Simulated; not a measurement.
**Ti2VO6 (C222) at 2 levels of theory**

One geometry, relaxed with PBE; plane waves with PAW potentials, scalar-relativistic. Collinear spin, ending at 1.0 μB a primitive cell. Gaps are the least over mesh and band path; pressure is positive in compression.

Space group C222 (No. 21). a = 5.738 Å, b = 9.831 Å, c = 6.279 Å, α = 90.00°, β = 90.00°, γ = 90.00°
| atom | site | symmetry | x | y | z |
| --- | --- | --- | --- | --- | --- |
| Ti | 4k | ..2 | 0.2500 | 0.2500 | 0.1672 |
| V | 2c | 222 | 0.5000 | 0.0000 | 0.5000 |
| O | 4g | .2. | 0.5000 | 0.7103 | 0.0000 |
| O | 8l | 1 | 0.6751 | 0.8949 | 0.3380 |

```tsv
level	cutoff (eV)	k mesh	gap (eV)	pressure (GPa)	largest moment (μB)
PBE	420	8×8×6	0	0.0	0.55
```

What comes out on the same cell with LDA?

| level | cutoff (eV) | k mesh | gap (eV) | pressure (GPa) | largest moment (μB) |
| --- | --- | --- | --- | --- | --- |
| LDA | 420 | 8×8×6 | 0 | -5.5 | 0.51 |

Moments started parallel, and an antiferromagnetic order may lie lower.

The cell was found from a structure generator's guess, not taken from experiment.

Timing: 3 of the runs behind this (inputs of 9 atoms) took 2.4 to 2.8 min of wall time each, on 4 threads of Arm Neoverse V2. Of these: PBE cell relaxation, 2.4 min; LDA single point, 2.8 min. This isn't a like-for-like benchmark. The hosts were shared with other jobs. The program was a development build.
